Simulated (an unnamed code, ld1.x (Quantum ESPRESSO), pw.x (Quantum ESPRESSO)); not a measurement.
Equation-of-state test of one ultrasoft potential (Pt)

```json
{
 "Element": "Pt",
 "Generator": "ld1.x (Quantum ESPRESSO) 7.5",
 "Type": "ultrasoft",
 "Functional": "PBE",
 "Relativity": "scalar-relativistic",
 "Frozen core": "[Xe] 4f14",
 "Valence charge": "10",
 "Reference configuration": "5d9 6s1 6p0",
 "Partial waves": "6s (bound): rcut 2.15, rcutus 2.80 bohr; 6s channel at 3.4 Ry: rcut 2.15, rcutus 2.80 bohr; 6p (bound, empty): rcut 2.20, rcutus 3.00 bohr; 6p channel at 0.65 Ry: rcut 2.20, rcutus 3.00 bohr; 5d (bound): rcut 1.20, rcutus 1.60 bohr; 5d channel at 1.95 Ry: rcut 1.20, rcutus 1.60 bohr",
 "Local potential": "all-electron potential smoothed inside 2.65 bohr (lloc = -1)",
 "Core correction": "a·sin(br)/r model core inside 1.65 bohr",
 "Augmentation charge": "PSQ, inside the norm-conserving radii"
}
```

Atomic tests: cutoffs needed: 40 Ry and 70 Ry (the cutoffs (Ry, on a coarse ladder) from which the occupation-weighted sum of valence levels, in a spherical-Bessel basis at the reference potential, stays within 10 and 1 mRy of its value at 400 Ry); ghost test: no extra level below or beside the all-electron valence levels (s, p, d, f tested) (spherical-Bessel basis up to 400 Ry, 20 bohr box); configuration tests: test run stopped at test 2 of 7 (negative rho).

Crystal test: fcc Pt in pw.x 7.5, no spin, 14³ k-points, Fermi–Dirac smearing 0.01 Ry, cutoffs 85/680 Ry. The reference is all-electron LAPW (unnamed code) with the same functional, mesh and smearing; V0 and B0 come from Birch–Murnaghan fits to the pressures at five volumes. Errors are pseudo minus all-electron; Δ is the rms difference of the E(V) curves that follow from these fits, minima aligned, over ±6 % about the mean V0. Mesh and smearing are coarse, so the numbers serve the comparison and aren't converged zero-temperature values; the lattice is a test structure that the element need not adopt.

All-electron: a0 = 3.973 Å (V0 = 15.67 Å³/atom), B0 = 245.3 GPa.

Question: How far does the potential miss the all-electron equation of state?

Answer: mean pressure error (GPa): +3.99; a0 (Å): 3.993; a0 error (%): +0.50; B0 error (%): +0.3; Δ (meV/atom): 12.9. The largest radius (3.00 bohr) exceeds half the bond length (2.65 bohr), so the spheres overlap, which is one possible source of error among others. This is a poor potential for the solid. Atomic configuration tests: test run stopped at test 2 of 7 (negative rho).

| V (Å³/atom) | P all-electron (GPa) | P pseudo (GPa) |
| --- | --- | --- |
| 14.858 | 15.18 | 20.41 |
| 15.249 | 7.27 | 11.78 |
| 15.640 | 0.53 | 4.42 |
| 16.031 | -5.20 | -1.82 |
| 16.422 | -10.06 | -7.12 |

Question: At the middle volume, how do free energy and pressure move when the wave cutoff is lowered (ecutrho held at 680 Ry)?

Answer:

```tsv
cutoff (Ry)	shift of F (meV/atom)	shift of P (GPa)
38	+192.1	-15.43
51	+47.7	-0.29
68	+6.3	-0.66
```

The run at the middle volume (104 k-points, 7 iterations) took about 14 s on one core of a shared host (Neoverse-V2, 96 threads, 742 GiB, load 15).
